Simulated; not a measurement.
# Run, BAs

The input, for the program (plane waves, PAW):

```yaml
crystal:
  lattice:
    - [0.0, 2.396606, 2.396606]
    - [2.396606, 0.0, 2.396606]
    - [2.396606, 2.396606, 0.0]
  atoms:
    - { symbol: B, position: [0.0, 0.0, 0.0] }
    - { symbol: As, position: [0.5, 0.5, 0.5] }
  symmetry: { tolerance: 0.0003 }
kpoints:
  mp_grid: { grid: [12, 12, 12], shift: [0, 0, 0] }
  band_path:
    path:
      - [0.375, 0.375, 0.75]
      - [0.0, 0.0, 0.0]
      - [0.5, 0.5, 0.5]
      - [0.5, 0.25, 0.75]
      - [0.5, 0.0, 0.5]
    npoints: 13
magnetization:
  spin_polarized: false
scf:
  occupations: { method: fermi_dirac }
  lower_state_search: "off"
  max_iter: 200
hamiltonian:
  pseudopotentials: { kind: paw }
  xc: r2scan
basis:
  ecutwfc: 500
  fft_grid_basis: typed
output:
  forces: true
  stress: true
  eigenvalues: true
  bader: true
  populations: true
  elf: true
  write_potential: true
  volumetric_format: npy
  dos:
    e_range: [-12, 8]
    de: 0.05
    projected: { site_lists: { As: [As], B: [B] } }
checkpoint:
  read: saved_state
```

The saved state is an earlier solution for the same cell, perhaps on another mesh. 

Parts of the output:

```
Pseudopotentials: kind: paw
Pseudopotential: B, paw, valence charge 3, recommended cutoff 500 eV (meta_gga), B.paw
Pseudopotential: As, paw, valence charge 15, recommended cutoff 500 eV (meta_gga), As.paw
Functional definition: r2SCAN
  exchange = r2scan_x(k0 = k0, k1 = k1, a1 = a1)
  correlation = r2scan_c
Crystal: 2 atoms, lattice volume = 27.531 Å³
Basis set: ecut = 500 eV, 725 PW (Γ), exchange–correlation on 100×100×100 points (64 copies of the dense FFT grid, shifted against one another)
Bands: 13, of which v1, the nominal top of the filled ones, is band 9 counted from 1 (8 counted from 0)
Symmetry: 48 space group operations
Space group: Fm-3m (ITA 225), of the structure as read, at distance tolerance 9.1e-4 Å
k-points: 72 of 1728
Initial density: read from a saved state, or passed on in memory by an earlier SCF of this step, an earlier step, the calling program or the single point that the run made first
Functional: x = r2scan, c = r2scan; τ floored in thin density (d = 2e-4 eV/Å³)
SCF iter   1: F=-5019.1392 eV  Δρ=1.12e-3  dr2=5.29e-4  dr2_τ=4.74e-4
SCF iter   2: F=-5019.1394 eV  Δρ=3.16e-4  dr2=2.55e-5  dr2_τ=6.37e-6
SCF iter   3: F=-5019.1394 eV  Δρ=1.48e-4  dr2=3.52e-6  dr2_τ=1.81e-7
SCF iter   4: F=-5019.1394 eV  Δρ=3.03e-5  dr2=7.73e-8  dr2_τ=8.56e-9
Free energy (F): -5019.1394 eV
Harris-Foulkes:  -5019.1394 eV  (|F-HF|=2.62e-7)
Internal energy: -5019.1094 eV  (E = F + TS)
E sigma→0 (E₀):  -5019.1244 eV
Entropy (-TS):   -0.0300 eV (-14.983 meV/atom)
Fermi energy:    10.8812 eV
--- Per-component energies (eV) ---
  E_band       = -221.0750
  E_kinetic    = 142.6694
  E_local      = -1619.5955  (includes V_loc(G=0)·N_el)
  E_nonlocal   = -657.0815
  E_hartree    = 905.9409
  E_xc         = -102.8042
  E_vxc        = -121.9169  (∫ρ·V_xc dr)
  E_paw        = -1927.9180  (= ΣΔE_a)
  E_vpaw       = 216.6715  (= ΣTr[D̂ρ^β])
  E_aug_tail   =  0.0000  (compensation charges beyond the density's cutoff)
  E_vtau       = 6.2901  (kinetic-family band-sum trace: ∫τ·v_τ [+ j·A + Jᵃ·Aᵃ] dr)
  E_ewald      = -1758.8446
  E_core_change = -1.4759  (= ΣΔE_core)
  E_smearing   = -0.0300  (= −TS)
--- Stress (GPa, compression-positive) ---
      -12.7898       0.0000       0.0000
        0.0000     -12.7898       0.0000
        0.0000       0.0000     -12.7898
  P = ⅓ Tr σ = -12.7898 GPa (-127.898 kbar)
--- Löwdin populations: 2 sites ---
  site symbol       q [e]
     0      B      3.4765
     1     As     14.4778
  spilling = 0.0025 (of n_electrons = 18.0000)
--- Bader charges: 2 sites ---
  site symbol  charge [e]  shift [e]
     0      B     -0.1210     0.0000
     1     As      0.1210     0.0000
```

Origin: a known structure type with other elements, at an estimated volume, so it need not be a known compound.

The run behind this (2 atoms in its input) needed 11 s of wall time on one thread (processor not recorded). The program was a development build.
